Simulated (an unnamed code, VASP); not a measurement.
## BeSe: VASP beside the unnamed code

```xyz
2
Lattice="0.0000 2.4598 2.4598 2.4598 0.0000 2.4598 2.4598 2.4598 0.0000" Properties=species:S:1:pos:R:3 pbc="T T T"
Be    0.0000    0.0000    0.0000
Se    2.4598    2.4598    2.4598
```

The cell comes from a database or a generator and needn't be the stable form of this composition.

Alike in both runs: task single point; functional PBE; k mesh 14 × 14 × 14; occupations fermi-dirac, width 0.05 eV; no spin polarisation.

|  | VASP | unnamed code |
| --- | --- | --- |
| version | VASP 6.6.1 | unnamed code |
| potentials or method | VASP PAW PBE potentials, release 64 (Be, Se), cutoff 520 eV | all-electron LAPW, scalar-relativistic |

```tsv
	VASP	unnamed code	unnamed code less VASP
pressure (GPa)	0.1	0.0	-0.12
```

The unnamed code ran all-electron here, so the differences hold the error of VASP's frozen core and of both bases.
